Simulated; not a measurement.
Method: DFT PBE, scalar-relativistic, plane waves, PAW. All cells share a 420 eV cutoff and Γ-centred k meshes spaced at most about 0.3 Å⁻¹ (about 0.25 or finer for metals, 2π included). Spin is collinear in cells that carry moments; the others ran without spin or lost their moments.

Temperature and zero-point effects are left out.

Two forms of Cr3As2 were relaxed alike.

A. (parallel moments up to 2.0 μB)

```xyz
5
Lattice="3.9353 0.0000 0.0000 -1.9677 3.4081 0.0000 0.0000 0.0000 5.7865" Properties=species:S:1:pos:R:3 pbc="T T T"
Cr    1.9677    1.1360    2.0176
Cr    0.0000    2.2721    3.7690
Cr    0.0000    0.0000    0.0000
As    1.9677    1.1360    4.4774
As    0.0000    2.2721    1.3091
```

B. (no moments)

```xyz
5
Lattice="4.0524 0.0000 0.0000 -2.0262 3.5095 0.0000 0.0000 0.0000 4.8994" Properties=species:S:1:pos:R:3 pbc="T T T"
Cr    0.0000    2.3397    3.6196
Cr    0.0000    0.0000    0.0000
Cr    0.0000    2.3397    1.2798
As    0.0000    0.0000    2.4497
As    2.0262    1.1698    0.0000
```

Question: Which form is favoured at zero pressure, and by what margin per atom?

Answer: B is lower, by 110 meV/atom. A has the anti-La2O3 (A sesquioxide) type, space group P-3m1 (No. 164), 15.5 Å³/atom and no gap on its mesh; B has space group P-6m2 (No. 187), 13.9 Å³/atom and no gap. Counting As atoms around Cr (those within 1.25 times the shortest such distance or 1.15 times the sum of covalent radii; a slash parts the counts of unlike sites), A has Cr 4/6 and B has Cr 5/6. Their magnetic states differ too. The denser one is the lower, and pressure would at first widen the difference. Both come from invented guesses. The lowest form computed is the arrangement of B with opposed moments near 1.7 μB (P-6m2), 31 meV/atom below it.

Another magnetic order may lie lower. Cells relaxed within their symmetry can be saddle points. Some structure types and database cells were kept out of the candidates from the start, so a known form may be missing.
